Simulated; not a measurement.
# Calculated Ta-181 nuclear quadrupole resonance for Ta2C

Cell: an entry of the Crystallography Open Database (COD) whose atoms were relaxed with PBE, the cell held.

```cif
data_structure
_symmetry_space_group_name_H-M 'P 1'
_symmetry_Int_Tables_number 1
_cell_length_a 3.1059
_cell_length_b 3.1059
_cell_length_c 4.9464
_cell_angle_alpha 90.000
_cell_angle_beta 90.000
_cell_angle_gamma 120.000
_cell_volume 41.32
loop_
_atom_site_label
_atom_site_type_symbol
_atom_site_fract_x
_atom_site_fract_y
_atom_site_fract_z
_atom_site_occupancy
Ta1 Ta 0.33333 0.66667 0.25352 1
Ta2 Ta 0.66667 0.33333 0.74648 1
C3 C 0.00000 0.00000 0.00000 1
```

Atom numbers follow the list; atoms alike are taken as one site, whose name carries the number of the first.

Method: Kohn–Sham DFT, PBE, plane waves and PAW, with spin–orbit coupling, 420 eV cutoff, Γ-centred 17×17×10 k-points, Fermi–Dirac smearing 0.05 eV.

Ta-181: I = 7/2, Q = 3170 mb (year-2017 value). Static lattice, zero field.

(1) The simulated lines lie at 47.6, 95.2, 142.7 MHz. What are |C_Q|, η and |V_zz| at Ta?

## Answers

(1) For I = 7/2 and η = 0 the lines are |C_Q|/14 times 1, 2 and 3; η shifts the lowest up most. Here |C_Q| = 666 MHz, η = 0.00 and |V_zz| = 8.69 × 10²¹ V/m². The calculation gives V_zz negative; the lines don't show the sign. The site has 3 C at 2.19 Å.

An axis of threefold or higher order runs through Ta, so V_zz lies along it and η is zero.

The run finds no gap above 0.1 eV (a metal, or nearly one), so the gradients can move by 10 % or more with the k-mesh. With these PAW files V_zz is typically within 2 to 3 % of all-electron values, but misses above 10 % occur on Ta.

Hardware: 1 thread of Intel Xeon Platinum 8259CL CPU @ 2.50GHz (Skylake/Cascade Lake) (x86_64; 16 cores open to the job, memory cap 3.0 GiB, no GPU), a shared host with a load of 0.7 a core. Wall time 2.1 min, CPU time 2.1 min, peak memory 1.1 GiB.
